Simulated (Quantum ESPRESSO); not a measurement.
# AlCu (F-43m) in Quantum ESPRESSO: reference runs

Aim: a first look at AlCu with PBE, on the cell as given.

Everything below comes from runs of Quantum ESPRESSO 7.5. Logs are shortened: lines on timing, memory, paths and dates and some standing lists are left out, and cuts for length are marked.

## (1) The structure

The structure is cubic, space group F-43m (No. 216). Conventional cell: a = 4.514 Å, b = 4.514 Å, c = 4.514 Å, α = 90.00°, β = 90.00°, γ = 90.00°. Al (site symmetry -43m) is surrounded by 4 Cu at 1.95 Å. Around Cu (site symmetry -43m) lie 4 Al at 1.95 Å.

The cell was built by a generator and needn't be a form met in nature.

## (2) Single point, PBE

The input, pw.in:

```
&CONTROL
  calculation = 'scf'
  prefix = 'pwscf'
  outdir = './tmp'
  pseudo_dir = './pseudo'
  tprnfor = .true.
  tstress = .true.
  disk_io = 'nowf'
/
&SYSTEM
  ibrav = 0
  nat = 2
  ntyp = 2
  ecutwfc = 55
  ecutrho = 440
  nbnd = 13
  occupations = 'smearing'
  smearing = 'fd'
  degauss = 0.00367493
/
&ELECTRONS
  conv_thr = 4d-10
  electron_maxstep = 120
  mixing_beta = 0.5
/
ATOMIC_SPECIES
Al    26.9815 Al.pbe-n-kjpaw_psl.1.0.0.UPF
Cu    63.5460 Cu.paw.z_11.ld1.psl.v1.0.0-low.upf
CELL_PARAMETERS angstrom
   0.0000000000    2.2567672800    2.2567672800
   2.2567672800    0.0000000000    2.2567672800
   2.2567672800    2.2567672800    0.0000000000
ATOMIC_POSITIONS crystal
Al     0.7500000000    0.7500000000    0.7500000000
Cu     0.0000000000    0.0000000000    0.0000000000
K_POINTS automatic
10 10 10 0 0 0
```

Potentials or basis: SSSP 1.3 efficiency PBE.

Started as:

```sh
$ OMP_NUM_THREADS=1 pw.x -in pw.in > pw.out
```

pw.out:

```text
This program is part of the open-source Quantum ESPRESSO suite
     for quantum simulation of materials; please cite
         "P. Giannozzi et al., J. Phys.:Condens. Matter 21 395502 (2009);
         "P. Giannozzi et al., J. Phys.:Condens. Matter 29 465901 (2017);
         "P. Giannozzi et al., J. Chem. Phys. 152 154105 (2020);
     in publications or presentations arising from this work. More details at

     file Al.pbe-n-kjpaw_psl.1.0.0.UPF: wavefunction(s)  3S 3P renormalized
     file Cu.paw.z_11.ld1.psl.v1.0.0-low.upf: wavefunction(s)  4S 3D renormalized
     Message from routine setup:
     using ibrav=0 with symmetry is DISCOURAGED, use correct ibrav instead

     G-vector sticks info
     --------------------
     sticks:   dense  smooth     PW     G-vecs:    dense   smooth      PW
     Sum        1099     559    169                24045     8609    1471

     Using Slab Decomposition

     bravais-lattice index     =            0
     lattice parameter (alat)  =       6.0312  a.u.
     unit-cell volume          =     155.1268 (a.u.)^3
     number of atoms/cell      =            2
     number of atomic types    =            2
     number of electrons       =        14.00
     number of Kohn-Sham states=           13
     kinetic-energy cutoff     =      55.0000  Ry
     charge density cutoff     =     440.0000  Ry
     scf convergence threshold =      4.0E-10
     mixing beta               =       0.5000
     number of iterations used =            8  plain     mixing
     Exchange-correlation= SLA  PW   PBX  PBC
                           (   1   4   3   4   0   0   0)

     celldm(1)=   6.031157  celldm(2)=   0.000000  celldm(3)=   0.000000
     celldm(4)=   0.000000  celldm(5)=   0.000000  celldm(6)=   0.000000

     crystal axes: (cart. coord. in units of alat)
               a(1) = (   0.000000   0.707107   0.707107 )
               a(2) = (   0.707107   0.000000   0.707107 )
               a(3) = (   0.707107   0.707107   0.000000 )

     reciprocal axes: (cart. coord. in units 2 pi/alat)
               b(1) = ( -0.707107  0.707107  0.707107 )
               b(2) = (  0.707107 -0.707107  0.707107 )
               b(3) = (  0.707107  0.707107 -0.707107 )

     PseudoPot. # 1 for Al read from file:
     Al.pbe-n-kjpaw_psl.1.0.0.UPF
     Pseudo is Projector augmented-wave + core cor, Zval =  3.0
     Generated using "atomic" code by A. Dal Corso  v.5.1
     Shape of augmentation charge: PSQ
     Using radial grid of 1135 points,  6 beta functions with:
                l(1) =   0
                l(2) =   0
                l(3) =   1
                l(4) =   1
                l(5) =   2
                l(6) =   2
     Q(r) pseudized with 0 coefficients

     PseudoPot. # 2 for Cu read from file:
     Cu.paw.z_11.ld1.psl.v1.0.0-low.upf
     Pseudo is Projector augmented-wave + core cor, Zval = 11.0
     Generated using &quot;atomic&quot; code by A. Dal Corso  v.6.3MaX
     Shape of augmentation charge: PSQ
     Using radial grid of 1199 points,  6 beta functions with:
                l(1) =   0
                l(2) =   0
                l(3) =   1
                l(4) =   1
                l(5) =   2
                l(6) =   2
     Q(r) pseudized with 0 coefficients

     atomic species   valence    mass     pseudopotential
     Al                3.00    26.98150     Al( 1.00)
     Cu               11.00    63.54600     Cu( 1.00)

     24 Sym. Ops. (no inversion) found

   Cartesian axes

     site n.     atom                  positions (alat units)
         1        Al     tau(   1) = (   1.0606602   1.0606602   1.0606602  )
         2        Cu     tau(   2) = (   0.0000000   0.0000000   0.0000000  )

     number of k points=    47  Fermi-Dirac smearing, width (Ry)=  0.0037
                       cart. coord. in units 2pi/alat
        k(    1) = (   0.0000000   0.0000000   0.0000000), wk =   0.0020000
        k(    2) = (   0.0707107   0.0707107  -0.0707107), wk =   0.0160000
        k(    3) = (   0.1414214   0.1414214  -0.1414214), wk =   0.0160000
        k(    4) = (   0.2121320   0.2121320  -0.2121320), wk =   0.0160000
        k(    5) = (   0.2828427   0.2828427  -0.2828427), wk =   0.0160000
        k(    6) = (  -0.3535534  -0.3535534   0.3535534), wk =   0.0080000
[... 39 lines left out ...]
        k(   46) = (  -0.0707107  -0.3535534   0.6363961), wk =   0.0480000
        k(   47) = (  -0.7071068   0.2828427   0.0000000), wk =   0.0240000

     Dense  grid:    24045 G-vectors     FFT dimensions: (  45,  45,  45)

     Smooth grid:     8609 G-vectors     FFT dimensions: (  30,  30,  30)

     Initial potential from superposition of free atoms

     starting charge      13.9975, renormalised to      14.0000
     Starting wfcs are   13 randomized atomic wfcs

     Self-consistent Calculation

     iteration #  1     ecut=    55.00 Ry     beta= 0.50
     Davidson diagonalization with overlap
     ethr =  1.00E-02,  avg # of iterations =  5.6

     Threshold (ethr) on eigenvalues was too large:
     Diagonalizing with lowered threshold

     Davidson diagonalization with overlap
     ethr =  7.57E-04,  avg # of iterations =  1.1

     total energy              =    -252.15210131 Ry
     estimated scf accuracy    <       0.10829128 Ry

     iteration #  2     ecut=    55.00 Ry     beta= 0.50
     Davidson diagonalization with overlap
     ethr =  7.74E-04,  avg # of iterations =  2.1

     total energy              =    -252.18143186 Ry
     estimated scf accuracy    <       0.15329721 Ry

     iteration #  3     ecut=    55.00 Ry     beta= 0.50
     Davidson diagonalization with overlap
     ethr =  7.74E-04,  avg # of iterations =  2.0

     total energy              =    -252.20319536 Ry
     estimated scf accuracy    <       0.00180607 Ry

     iteration #  4     ecut=    55.00 Ry     beta= 0.50
     Davidson diagonalization with overlap
     ethr =  1.29E-05,  avg # of iterations =  4.7

     total energy              =    -252.20359036 Ry
     estimated scf accuracy    <       0.00119623 Ry

     iteration #  5     ecut=    55.00 Ry     beta= 0.50
     Davidson diagonalization with overlap
     ethr =  8.54E-06,  avg # of iterations =  1.2

     total energy              =    -252.20370471 Ry
     estimated scf accuracy    <       0.00004759 Ry

     iteration #  6     ecut=    55.00 Ry     beta= 0.50
     Davidson diagonalization with overlap
     ethr =  3.40E-07,  avg # of iterations =  2.9

     total energy              =    -252.20371403 Ry
     estimated scf accuracy    <       0.00000017 Ry

     iteration #  7     ecut=    55.00 Ry     beta= 0.50
     Davidson diagonalization with overlap
     ethr =  1.20E-09,  avg # of iterations =  3.9

     total energy              =    -252.20371423 Ry
     estimated scf accuracy    <       0.00000025 Ry

     iteration #  8     ecut=    55.00 Ry     beta= 0.50
     Davidson diagonalization with overlap
     ethr =  1.20E-09,  avg # of iterations =  2.0

     total energy              =    -252.20371429 Ry
     estimated scf accuracy    <       0.00000002 Ry

     iteration #  9     ecut=    55.00 Ry     beta= 0.50
     Davidson diagonalization with overlap
     ethr =  1.73E-10,  avg # of iterations =  1.1

     total energy              =    -252.20371429 Ry
     estimated scf accuracy    <          2.0E-09 Ry

     iteration # 10     ecut=    55.00 Ry     beta= 0.50
     Davidson diagonalization with overlap
     ethr =  1.43E-11,  avg # of iterations =  2.1

     End of self-consistent calculation

          k = 0.0000 0.0000 0.0000 (  1067 PWs)   bands (ev):

     0.9773   6.7741   6.7741   6.7741   7.4006   7.4006  20.5158  20.5158
    20.5158  23.1718  23.1718  23.1718  27.7441

          k = 0.0707 0.0707-0.0707 (  1052 PWs)   bands (ev):

     1.2007   6.7494   6.8064   6.8064   7.3911   7.3911  18.5041  20.1681
    20.1681  23.6789  23.6789  23.9041  27.0186

          k = 0.1414 0.1414-0.1414 (  1065 PWs)   bands (ev):

     1.8592   6.6884   6.8703   6.8703   7.3912   7.3912  15.4428  19.5632
    19.5632  23.9562  23.9986  23.9986  26.4199

          k = 0.2121 0.2121-0.2121 (  1071 PWs)   bands (ev):

     2.9055   6.6280   6.8947   6.8947   7.4570   7.4570  12.5184  19.0376
    19.0376  23.1115  23.1115  23.5823  26.4307

          k = 0.2828 0.2828-0.2828 (  1065 PWs)   bands (ev):

     4.1714   6.6370   6.8748   6.8748   7.5595   7.5595  10.0360  18.6816
    18.6816  22.3772  22.3772  23.2236  26.1221

          k =-0.3536-0.3536 0.3536 (  1068 PWs)   bands (ev):

     4.9196   6.7678   6.8611   6.8611   7.6073   7.6073   8.7484  18.5531
    18.5531  22.1215  22.1215  23.0821  26.0237

          k = 0.1414-0.0000 0.0000 (  1054 PWs)   bands (ev):

     1.2750   6.7241   6.8290   6.8290   7.3344   7.4357  19.1216  19.1216
    19.8376  22.4091  24.7885  24.7885  24.9064

          k = 0.2121 0.0707-0.0707 (  1054 PWs)   bands (ev):

     1.7881   6.6667   6.8919   6.8972   7.2832   7.4685  16.5543  18.2725
    19.8604  22.0774  23.6794  25.4742  25.7019

          k = 0.2828 0.1414-0.1414 (  1065 PWs)   bands (ev):

     2.7071   6.6046   6.9040   6.9449   7.3398   7.5251  13.5916  17.7262
    19.2026  21.3258  24.7067  25.0016  25.5341

          k = 0.3536 0.2121-0.2121 (  1066 PWs)   bands (ev):
[... 74 lines left out ...]
          k =-0.1414-0.5657 0.5657 (  1068 PWs)   bands (ev):

     5.3645   6.2714   6.8955   7.3219   7.6668   8.1718  11.1218  13.1513
    15.2554  19.2804  23.1221  27.6580  29.9002

          k =-0.0707-0.4950 0.4950 (  1066 PWs)   bands (ev):

     5.8744   6.2371   6.8614   7.3116   7.5338   9.0336   9.7525  12.1482
    15.8344  19.6523  25.6432  26.9888  29.3580

          k =-0.0000-0.4243 0.4243 (  1077 PWs)   bands (ev):

     5.4042   6.4864   6.7121   7.2823   7.3522   8.1870  11.4169  11.7644
    16.8497  20.2654  26.3643  27.2093  27.9900

          k = 0.5657-0.0000 0.0000 (  1070 PWs)   bands (ev):

     4.9992   6.2255   7.3504   7.4481   7.4481   7.7385  12.2802  14.5632
    14.5632  18.0308  20.2203  30.2150  31.6337

          k =-0.0707-0.6364 0.6364 (  1070 PWs)   bands (ev):

     5.5398   6.1551   7.2787   7.4977   7.7276   8.2877  10.8840  13.2523
    14.4629  18.5467  20.8102  29.7795  31.8571

          k = 0.0000-0.5657 0.5657 (  1073 PWs)   bands (ev):

     5.9122   6.1056   7.0782   7.4770   7.6093   9.5782   9.9011  11.5815
    14.9136  19.0979  22.9087  28.8667  30.5000

          k =-0.7071 0.0000 0.0000 (  1090 PWs)   bands (ev):

     5.5982   6.1036   7.5487   7.5487   7.7748   8.4742  10.0813  14.1783
    14.1783  17.8489  20.0271  30.5512  32.7001

          k = 0.2828 0.1414 0.0000 (  1066 PWs)   bands (ev):

     2.4321   6.6016   6.9144   6.9949   7.2414   7.5370  15.4772  16.2265
    19.5442  21.4961  23.1225  25.5148  26.8274

          k = 0.3536 0.2121-0.0707 (  1069 PWs)   bands (ev):

     3.4485   6.5515   6.8404   7.0619   7.3353   7.6465  12.9330  15.5416
    18.2460  21.5509  23.8944  24.9516  27.1398

          k =-0.2828-0.4243 0.5657 (  1067 PWs)   bands (ev):

     4.6545   6.5160   6.7687   7.0545   7.5177   7.8435  10.4654  15.4930
    17.0504  21.4113  23.5599  26.4485  27.3961

          k =-0.2121-0.3536 0.4950 (  1074 PWs)   bands (ev):

     5.3419   6.4691   6.7900   7.0447   7.5729   8.4018   8.8658  15.6673
    16.4444  21.3554  23.3215  26.8613  28.6963

          k = 0.4243 0.1414-0.0000 (  1060 PWs)   bands (ev):

     3.7726   6.4462   6.8704   7.2203   7.3494   7.6665  13.9600  14.7386
    16.2877  20.3079  22.0096  26.7390  29.4226

          k =-0.2121-0.4950 0.6364 (  1061 PWs)   bands (ev):

     4.8451   6.4002   6.7648   7.2682   7.5545   7.8832  11.7415  14.1769
    15.1011  20.8075  23.4429  25.8398  29.6850

          k =-0.1414-0.4243 0.5657 (  1073 PWs)   bands (ev):

     5.6796   6.3312   6.7616   7.2523   7.5555   8.6791   9.7028  13.5917
    14.9661  21.0871  24.7582  26.1774  28.7896

          k =-0.0707-0.3536 0.4950 (  1075 PWs)   bands (ev):

     5.4865   6.4491   6.6957   7.2511   7.4604   8.2982  10.4499  13.0196
    15.6970  21.5656  24.4811  26.6495  28.3503

          k = 0.0000-0.2828 0.4243 (  1065 PWs)   bands (ev):

     4.4870   6.5440   6.6978   7.2346   7.3290   7.8445  12.4062  13.1742
    16.8571  22.1448  24.0208  24.9329  28.8078

          k =-0.1414-0.5657 0.7071 (  1067 PWs)   bands (ev):

     5.1988   6.2617   6.9737   7.4468   7.6458   7.9326  12.1708  13.7251
    13.8333  19.6848  21.3741  28.2071  31.2172

          k =-0.0707-0.4950 0.6364 (  1077 PWs)   bands (ev):

     5.8312   6.2017   6.9322   7.4641   7.5828   8.9290  10.7352  12.0819
    13.9173  20.4454  23.0626  27.4726  29.4643

          k = 0.0000-0.4243 0.5657 (  1084 PWs)   bands (ev):

     6.0035   6.2395   6.8293   7.4062   7.4653   9.1605  10.7078  11.1038
    14.6051  20.9591  25.5134  26.9638  27.1343

          k =-0.7071 0.1414 0.0000 (  1068 PWs)   bands (ev):

     5.7642   6.1260   7.2027   7.5457   7.6763   9.1103  10.0558  13.2753
    13.3586  19.4866  21.1642  29.4309  30.5233

          k =-0.1414-0.4243 0.7071 (  1068 PWs)   bands (ev):

     5.6677   6.3669   6.7110   7.4358   7.4687   8.4777  11.5258  12.1911
    13.8159  22.4986  23.6994  25.2535  28.9658

          k =-0.0707-0.3536 0.6364 (  1072 PWs)   bands (ev):

     6.0423   6.2855   6.7644   7.3646   7.5114   9.3973  10.2900  12.0670
    13.2089  22.8419  24.4290  26.0168  26.7840

          k =-0.7071 0.2828 0.0000 (  1066 PWs)   bands (ev):

     6.1209   6.1763   6.8705   7.4066   7.5587  10.0032  10.3118  11.8303
    12.3707  22.5229  23.5486  26.8751  26.8865

     the Fermi energy is    13.0546 ev

!    total energy              =    -252.20371429 Ry
     total all-electron energy =     -3795.226262 Ry
     estimated scf accuracy    <          1.0E-10 Ry
     smearing contrib. (-TS)   =      -0.00050024 Ry
     internal energy E=F+TS    =    -252.20321405 Ry

     The total energy is F=E-TS. E is the sum of the following terms:
     one-electron contribution =     -43.71466862 Ry
     hartree contribution      =      39.92735108 Ry
     xc contribution           =     -47.65229435 Ry
     ewald contribution        =     -76.08555014 Ry
     one-center paw contrib.   =    -124.67805203 Ry

     convergence has been achieved in  10 iterations

     Forces acting on atoms (cartesian axes, Ry/au):

     atom    1 type  1   force =     0.00000000    0.00000000   -0.00000000
     atom    2 type  2   force =     0.00000000   -0.00000000   -0.00000000

     Total force =     0.000000     Total SCF correction =     0.000000

     Computing stress (Cartesian axis) and pressure

          total   stress  (Ry/bohr**3)                   (kbar)     P=     1156.53
   0.00786193   0.00000000  -0.00000000         1156.53        0.00       -0.00
  -0.00000000   0.00786193  -0.00000000           -0.00     1156.53       -0.00
   0.00000000  -0.00000000   0.00786193            0.00       -0.00     1156.53

=------------------------------------------------------------------------------=
   JOB DONE.
=------------------------------------------------------------------------------=
```

It took 19 s on 1 thread of Arm Neoverse V2, shared host; peak memory 0.12 GiB.

Results:

```yaml
Free_energy: -3431.4063 eV
Pressure: 115.7 GPa
Band_gap_on_the_k_mesh: none (metal or under the smearing width)
```

Caveat: the pressure on the cell as given is tens of GPa.
